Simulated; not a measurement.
ZnCdTe2 as one 4-atom ordering (R3m) on the zincblende lattice, relaxed with r2SCAN, was run under altered settings. All numbers are computed, without spin polarisation but where a row says otherwise.

```xyz
4
Lattice="2.2357 1.2908 7.3567 -2.2357 1.2908 7.3567 0.0000 -2.5815 7.3567" Properties=species:S:1:pos:R:3 pbc="T T T"
Zn    2.2357    1.2908    7.3674
Cd    0.0000    0.0000   11.0007
Te    0.0000    0.0000    8.1754
Te    0.0000    0.0000   19.4362
```

The base run's other keys:
```yaml
kpoints:
  mp_grid: { grid: [4, 4, 4] }
hamiltonian:
  xc: hse06
scf:
  occupations: { method: fixed }
  n_extra_bands: 5
```

It takes 18 iterations with 2473 plane waves at 420 eV and 13 k points, and leaves a mean stress of +0.48 GPa. The gap over this mesh is 1.640 eV. It ran on 4 threads of Arm Neoverse N1, on a shared host.

Outcomes, with energy and stress as changes against the base:
```tsv
setting	outcome	ΔF (meV/atom)	Δ mean stress (GPa)	gap on the mesh (eV)	iterations	wall time
PBE hybrid, exx coeff 0.1, omega 0.3 1/Å	converged	–	+0.6	1.004	16	73 s
hamiltonian.xc: cam_b3lyp	converged	–	+0.1	3.991	20	97 s
```
A dash marks a value that wasn't obtained or can't be compared. Stress is positive in compression. The base took 85 s.

- PBE hybrid, exx coeff 0.1, omega 0.3 1/Å. That is 10 % exact exchange, screened with ω = 0.3 1/Å, against HSE06's 25 % screened at 0.208 1/Å. The mean stress moves by +0.6 GPa and the gap on the mesh by -0.636 eV (to 1.004). Totals of different functionals aren't comparable.
- hamiltonian.xc: cam_b3lyp. The mean stress moves by +0.1 GPa and the gap on the mesh by +2.351 eV (to 3.991). It's another functional on the same cell, so totals aren't comparable.

No spin-orbit coupling is included; it can move band edges with weight on the heavy atoms by tenths of an eV.

The stress of a hybrid is loosely converged in these runs.
